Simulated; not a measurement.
Method: DFT PBE, scalar-relativistic, plane waves, PAW. Settings: cutoff 420 eV, Γ-centred meshes spaced at most about 0.3 Å⁻¹, and about 0.25 Å⁻¹ or finer for metals (2π included), Gaussian smearing. No spin polarisation.

Temperature and zero-point effects are left out.

Two relaxed structures of Zn3GeN:

A.

```cif
data_structure
_symmetry_space_group_name_H-M 'P6/mmm'
_symmetry_Int_Tables_number 191
_cell_length_a 5.2621
_cell_length_b 5.2621
_cell_length_c 3.8032
_cell_angle_alpha 90.000
_cell_angle_beta 90.000
_cell_angle_gamma 120.000
_cell_volume 91.20
loop_
_atom_site_label
_atom_site_type_symbol
_atom_site_symmetry_multiplicity
_atom_site_Wyckoff_symbol
_atom_site_fract_x
_atom_site_fract_y
_atom_site_fract_z
_atom_site_occupancy
Zn1 Zn 3 g 0.50000 0.00000 0.50000 1
Ge1 Ge 1 b 0.00000 0.00000 0.50000 1
N1 N 1 a 0.00000 0.00000 0.00000 1
```

B.

```cif
data_structure
_symmetry_space_group_name_H-M 'P-6m2'
_symmetry_Int_Tables_number 187
_cell_length_a 3.9291
_cell_length_b 3.9291
_cell_length_c 6.0173
_cell_angle_alpha 90.000
_cell_angle_beta 90.000
_cell_angle_gamma 120.000
_cell_volume 80.45
loop_
_atom_site_label
_atom_site_type_symbol
_atom_site_symmetry_multiplicity
_atom_site_Wyckoff_symbol
_atom_site_fract_x
_atom_site_fract_y
_atom_site_fract_z
_atom_site_occupancy
Zn1 Zn 2 i 0.66667 0.33333 0.80512 1
Zn2 Zn 1 d 0.33333 0.66667 0.50000 1
Ge1 Ge 1 b 0.00000 0.00000 0.50000 1
N1 N 1 c 0.33333 0.66667 0.00000 1
```

**Question.** Which is lower in energy, and by how much?

**Answer.** A is lower, by 199 meV/atom. A has space group P6/mmm (No. 191), 18.2 Å³/atom and no gap on its mesh; B has space group P-6m2 (No. 187), 16.1 Å³/atom and no gap. The shortest distance is 1.90 Å (Ge–N) in A and 2.27 Å (Zn–Ge) in B. The lower one is the more open, so pressure narrows the difference. Even the lower one lies +0.66 eV/atom against the reference forms of the elements (uncorrected), so neither is stable at this level. In A, Zn is surrounded by 4 Zn at 2.63 Å and 2 Ge at 2.63 Å; around Ge lie 2 N at 1.90 Å and 6 Zn at 2.63 Å; N is surrounded by 2 Ge at 1.90 Å. In B, Zn on a site of symmetry 3m is surrounded by 1 Zn at 2.35 Å, 3 N at 2.55 Å, 3 Zn at 2.92 Å and 3 Ge at 2.92 Å; Ge has 3 Zn at 2.27 Å and 6 Zn at 2.92 Å; N has 6 Zn at 2.55 Å and 2 Zn at 3.01 Å; 1 more site not described. Both come from invented guesses. The lowest form computed isn't among them: it has space group P4mm (No. 99), 15.9 Å³/atom and lies 0.46 eV/atom below the best shown.

Cells relaxed within their symmetry can be saddle points. Some structure types and database cells were kept out of the candidates from the start, so a known form may be missing.

The preference for A most likely comes from nitrogen's bonding. A keeps short Ge–N contacts of 1.90 Å, typical of a polar covalent bond, whereas in B nitrogen has only Zn neighbours, the nearest at 2.55 Å, well beyond a normal Zn–N bond. B's denser packing and its Zn–Ge contacts at 2.27 Å evidently don't make up for the lost Ge–N bonding.

A's nitrogen is still poorly accommodated, since it bridges just two Ge atoms in a straight line, while nitrides of these elements usually offer it three or four metal neighbours. This, together with the very strong bond in N₂, probably explains much of the positive formation energy. The P4mm form lies far below A but also remains above the elements, so the ordering of A and B says little about the preferred structure of Zn3GeN.

The missing gap is no surprise in either structure: each primitive cell holds one formula unit with an odd number of electrons, which can't fill spin-degenerate bands completely.
